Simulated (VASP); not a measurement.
Wanted: the native input for a VASP 6.6.1 run.

* Task: relaxation of the atoms
* Functional: PBE
* Potentials or basis: VASP PAW PBE potentials, release 64 (Si, Co, H)
* Cutoff: 520 eV
* k mesh: 10 × 10 × 1
* Occupations: methfessel-paxton, width 0.1 eV
* Spin: no spin polarisation
* Dipole correction: yes
* Further INCAR settings: ALGO = Normal; EDIFF = 1e-07; IBRION = 2; EDIFFG = -0.02; NSW = 90

The structure of CoSi8H (an interface model) lies in POSCAR:

```
CoSi8H
1.0
    3.8668983000      0.0000000000      0.0000000000
   -1.9334491000      3.3488322000      0.0000000000
    0.0000000000      0.0000000000     24.3101565600
Si Co H
8 1 1
Direct
    0.0000000000      0.0000000000      0.3085130300
    0.6666670000      0.3333330000      0.3409822100
    0.6666670000      0.3333330000      0.4383897700
    0.3333330000      0.6666670000      0.4708589500
    0.3333330000      0.6666670000      0.5682665000
    0.0000000000      0.0000000000      0.6007356900
    0.0000000000      0.0000000000      0.6912328400
    0.3333330000      0.6666670000      0.7531895800
    0.6666670000      0.3333330000      0.7222112100
    0.0000000000      0.0000000000      0.2468104200
```

The cell was built by a generator and needn't be a form met in nature.

These files were run (other wordings do the same):

INCAR

```
PREC = Accurate
ENCUT = 520
EDIFF = 1E-7
ISMEAR = 1
SIGMA = 0.1
LREAL = F
LASPH = T
NELM = 120
ALGO = Normal
ISIF = 2
LWAVE = F
LCHARG = F
LDIPOL = T
IDIPOL = 3
DIPOL = 0.5 0.5 0.514
GGA = PE
IBRION = 2
NSW = 90
EDIFFG = -0.02
KPAR = 4
```

KPOINTS

```
regular mesh
0
Gamma
  10 10 1
```

Potentials or basis: VASP PAW PBE potentials, release 64 (Si, Co, H).

The run is started by

```sh
$ cat potpaw_PBE.64/Si/POTCAR potpaw_PBE.64/Co/POTCAR potpaw_PBE.64/H/POTCAR > POTCAR
$ mpirun -np 4 vasp_std > vasp.out
```

Results of the run:

```json
{
 "Energy gained by relaxing": "36.5 meV/atom",
 "Ionic steps": "21",
 "Largest force after relaxing": "0.015 eV/Å",
 "Band gap on the k mesh": "none (metal or under the smearing width)"
}
```

It took 10 min on 4 MPI ranks on Intel(R) Xeon(R) 6975P-C (Granite Rapids), on a shared host, peak memory 0.52 GiB a rank.
